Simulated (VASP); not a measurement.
## InGaP2 (ordered alloy on zincblende lattice): gaps by functional in VASP

```xyz
4
Lattice="2.0074 1.1590 6.5849 -2.0074 1.1590 6.5849 0.0000 -2.3180 6.5849" Properties=species:S:1:pos:R:3 pbc="T T T"
Ga    2.0074    1.1590    6.5806
In    0.0000    0.0000    9.8659
P     0.0000    0.0000    7.3117
P     0.0000    0.0000   17.3976
```

All runs share this cell. Band v is the last that the valence electrons fill when counted band by band, and c is the next. A negative gap between them is a band overlap, as in a metal.

| level | gap (eV) | least direct gap (eV) | pressure (GPa) |
| --- | --- | --- | --- |
| PBE | 0.68 | 0.68 | 2.0 |
| LDA | 0.51 | 0.51 | -2.7 |
| PBEsol | 0.61 | 0.61 | -0.9 |

Time and hardware: 3 timed runs behind this (inputs of 4 atoms) took 3.8 to 4.2 min of wall time each, on one MPI rank of Intel Xeon 6975P-C. The hosts were shared with other jobs, which can slow a run.
